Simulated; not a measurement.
# GdCo2B2: B on a Co site + Co on a B site

Computed with a plane-wave PAW code (scalar-relativistic, PAW set soft_2): PBEsol, collinear spin, 420 eV cutoff, k-mesh 4×4×2 shifted by half a step.

The relaxed host crystal (no gap at this level of theory):

```cif
data_structure
_symmetry_space_group_name_H-M 'P 1'
_symmetry_Int_Tables_number 1
_cell_length_a 5.3232
_cell_length_b 5.3232
_cell_length_c 5.3232
_cell_angle_alpha 141.405
_cell_angle_beta 141.405
_cell_angle_gamma 55.726
_cell_volume 58.26
loop_
_atom_site_label
_atom_site_type_symbol
_atom_site_fract_x
_atom_site_fract_y
_atom_site_fract_z
_atom_site_occupancy
Gd1 Gd 0.00000 0.00000 0.00000 1
Co1 Co 0.75000 0.25000 0.50000 1
Co2 Co 0.25000 0.75000 0.50000 1
B1 B 0.34684 0.34684 0.00000 1
B2 B 0.65316 0.65316 0.00000 1
```

Supercell of 20 atoms, rows of the matrix [[-1,1,0],[-1,-1,-2],[-1,-1,0]] times the cell vectors; B on a Co site at (0.750, 0.250, 0.500); Co on a B site at (1.347, -0.653, 1.000) in fractions of the cell above. Atoms are relaxed at the host's cell, from a start shaken by 0.03 Å near the defect.

Distances from the B atom (Å), by shell of the perfect crystal:

```
shell  perfect crystal    relaxed, charge 0
  4 B             1.98  1.93 (1.89 to 2.01)
```

| charge | moment of the cell (μB) | gap of the cell on the mesh (eV) |
| --- | --- | --- |
| 0 | 27.73 | 0.00 |

At charge 0 the unpaired electrons sit on atoms with moments (μB): 4 Gd of 6.86 to 6.92.

Formation energy of the neutral defect: 3.70 eV; no atoms are exchanged with the outside, so it hangs on no chemical potential.

Caveats: Gd without a U keeps its half-filled shell, but its 4f levels lie too near the Fermi level; open f or d shells may hold a state above the lowest; small supercell, so energies and levels can be off by tenths of an eV; one random start near the defect, so other minima are possible; the structure is a trial one, which the measured volume doesn't suit well.

Wall-clock times, where recorded: PBEsol single point (20 atoms), 6 s; PBEsol cell relaxation (2 runs, 5 atoms), 29 to 32 s each; PBEsol relaxation (20 atoms), 7.2 min. They ran on 8 threads of Arm Neoverse V1. Launch command: `dft run input.yaml --threads 8 --pin off --max-ram 14336MiB --backend cpu --events-out ev --progress --plain --runs-dir out`. Each time covers all that its run computed. The machines were shared, so the times are rough. The program was a development build.
